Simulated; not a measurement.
## GeF₂: all-electron results

```yaml
crystal:
  lattice:
    - [3.59296, 0.00000, 0.00000]
    - [-1.79648, 3.11159, 0.00000]
    - [0.00000, 0.00000, 5.05163]
  atoms:
    - { symbol: Ge, position: [0.00000, 0.00000, 0.00000] }
    - { symbol: F, position: [0.33333, 0.66667, 0.19334] }
    - { symbol: F, position: [0.66667, 0.33333, 0.80666] }
```

Atoms are numbered in the order listed.

The structure comes from a relaxation in the same program, started in the CdI2 type, and has space group P-3m1. Whether it is a known phase or the ground state wasn't checked.

Levels of theory: DFT, PBE, all-electron LAPW, scalar-relativistic; DFT, PBE, PAW with the program's default frozen-core files, scalar-relativistic; DFT, PBE, all-electron PAW with datasets made for the crystal, scalar-relativistic.

For LAPW: a Γ-centred 16×16×9 k mesh, Fermi–Dirac smearing of 0.05 eV, basis error target 0.5 meV/atom, no spin polarisation. PAW takes a cutoff of 420 eV at this cell. The crystal-made all-electron datasets (AE datasets) take a cutoff of 300 eV at this cell. The runs share mesh, smearing and spin set-up. Values come from LAPW unless marked.

```yaml
Band_gap: 2.43 eV, indirect from H (0.333, 0.333, 0.5) to A (0, 0, 0.5)
Smallest_direct_gap_on_the_path: 4.10 eV
Löwdin_charges_with_0.08_e_of_the_cell_spilling_out_of_the_atomic_basis_so_their_sizes_and_signs_hang_on_that_basis: Ge1 1.03, F2 -0.47 e
Bader_charges_from_the_PAW_run: Ge1 +1.52, F2 -0.76 e
Field_gradients_Vzz_crystal-made_datasets: Ge1 5.86 (η = 0.00), F2 -3.50 (η = 0.00) in 10²¹ V/m²
Volume_per_atom: 127.0 bohr³
Pressure_at_this_cell: 0.03 GPa
```

Run times: 3 timed runs behind this (inputs of 3 atoms) took 35 s to 1.7 min of wall time each, on one thread (processor not recorded). Launch command: `dft run input.yaml --threads 1 --pin off --max-ram 3072MiB --backend cpu --events-out ev --progress --plain --runs-dir out`. The program was a development build.
